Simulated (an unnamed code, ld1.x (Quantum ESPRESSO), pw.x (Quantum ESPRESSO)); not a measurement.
Equation-of-state test of one PAW potential (boron (B))

B, PAW, made with ld1.x (Quantum ESPRESSO) 7.5 (LDA (PW92), scalar-relativistic). Core [He], reference 2s1 2p0 (charge +2). Waves: 2s (bound): rcut 1.20, rcutus 1.65 bohr; 2s channel at -1.9 Ry: rcut 1.20, rcutus 1.65 bohr; 2p (bound, empty): rcut 2.20, rcutus 2.40 bohr; 2p channel at -1.5 Ry: rcut 2.20, rcutus 2.40 bohr; 3d channel at 0.2 Ry: rcut 1.50, rcutus 1.76 bohr. Local part: all-electron potential smoothed inside 1.55 bohr (lloc = -1). Core correction: a·sin(br)/r model core inside 0.85 bohr. Augmentation charge: BESSEL, radius 1.35 bohr.

Crystal test: sc B in pw.x 7.5, no spin, 17³ k-points, Fermi–Dirac smearing 0.01 Ry, cutoffs 40/320 Ry. The reference is all-electron LAPW (unnamed code) with the same functional, mesh and smearing; V0 and B0 come from Birch–Murnaghan fits to the pressures at five volumes. Errors are pseudo minus all-electron; Δ is the rms difference of the E(V) curves that follow from these fits, minima aligned, over ±6 % about the mean V0. Mesh and smearing are coarse, so the numbers serve the comparison and aren't converged zero-temperature values; the lattice is a test structure that the element need not adopt.

```csv
V (Å³/atom),P all-electron (GPa),P pseudo (GPa)
6.193,12.68,15.68
6.356,5.37,7.93
6.519,-1.14,1.05
6.682,-6.94,-5.05
6.845,-12.11,-10.46
```

All-electron: a0 = 1.865 Å (V0 = 6.49 Å³/atom), B0 = 249.7 GPa.

Pseudopotential: mean pressure error (GPa): +2.26; a0 (Å): 1.871; a0 error (%): +0.29; B0 error (%): +2.1; Δ (meV/atom): 3.2. The largest radius (2.40 bohr) exceeds half the bond length (1.77 bohr), so the spheres overlap, which is one possible source of error among others.

**Question.** At the middle volume, how do free energy and pressure move when the wave cutoff is lowered (ecutrho held at 320 Ry)?

**Answer.**

| cutoff (Ry) | shift of F (meV/atom) | shift of P (GPa) |
| --- | --- | --- |
| 18 | +27.2 | -1.38 |
| 24 | +3.1 | -0.19 |
| 32 | +1.1 | -0.00 |

The run at the middle volume (165 k-points, 7 iterations) took about 2.2 s on one core of a shared host (Neoverse-V2, 96 threads, 742 GiB, load 69).
